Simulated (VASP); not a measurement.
## CoSi2: relaxation of the atoms with LDA

CoSi2, a slab with vacuum:

```
Si Co
1.0
     3.55687    0.00000    0.00000
    -1.77844    3.08034    0.00000
     0.00000    0.00000   25.85180
Si Co
4 2
Cartesian
  1.7784 1.0268 10.5052
  -1.7784 3.0803 12.1190
  0.0000 2.0536 13.7328
  1.7784 1.0268 15.3466
  0.0000 2.0536 11.3122
  -1.7784 3.0803 14.5397
```

The cell was built by a generator and needn't be a form met in nature.

| Quantity | Value |
| --- | --- |
| Program | VASP 6.6.1 |
| Task | relaxation of the atoms |
| Functional | LDA |
| Potentials or basis | VASP PAW LDA potentials, release 64 (Si, Co) |
| Cutoff | 520 eV |
| k mesh | 11 × 11 × 1 |
| Occupations | methfessel-paxton, width 0.1 eV |
| Spin | no spin polarisation |
| Dipole correction | yes |
| Further INCAR settings | ALGO = Fast; EDIFF = 1e-07; IBRION = 2; EDIFFG = -0.02; NSW = 90 |

```yaml
Energy_gained_by_relaxing: 20.1 meV/atom
Ionic_steps: 7
Largest_force_after_relaxing: 0.010 eV/Å
Band_gap_on_the_k_mesh: none (metal or under the smearing width)
```

Forces on the atoms (eV/Å):
```
Si   0.000  0.000  0.007
Si   0.000  0.000  0.010
Si   0.000  0.000 -0.010
Si   0.000  0.000 -0.007
Co   0.000  0.000 -0.009
Co   0.000  0.000  0.009
```

Step by step:
```csv
step,energy change (eV),largest force (eV/Å),pressure (GPa)
1,0.0000,1.1207,1.57
2,-0.0943,0.4629,1.48
3,-0.1092,0.3091,1.51
4,-0.1163,0.1450,1.65
5,-0.1169,0.1742,1.70
6,-0.1202,0.0789,1.87
7,-0.1209,0.0102,2.00
```

Final structure:
```
CELL_PARAMETERS angstrom
3.55687 0.00000 0.00000
-1.77844 3.08034 0.00000
0.00000 0.00000 25.85180
ATOMIC_POSITIONS crystal
Si 0.66667 0.33333 0.40830
Si 0.00000 0.00000 0.47230
Si 0.33333 0.66667 0.52770
Si 0.66667 0.33333 0.59170
Co 0.33333 0.66667 0.43800
Co 0.00000 0.00000 0.56201
```

Levels at points of the mesh, in eV from the Fermi level:
| k point | band 13 | band 14 | band 15 | band 16 | band 17 | band 18 | band 19 | band 20 | band 21 |
| --- | --- | --- | --- | --- | --- | --- | --- | --- | --- |
| (0.00, 0.00, 0.00) | -1.91 | -1.54 | 1.23 | 1.23 | 1.75 | 3.12 | 3.55 | 3.55 | 4.12 |

Wall time 11 min on 2 MPI ranks on AMD EPYC 7R43 64-Core Processor (Zen 3), on a shared host, peak memory 0.31 GiB a rank.

Spin polarisation is off, so any magnetic state and its effect on volume and gap are missing.
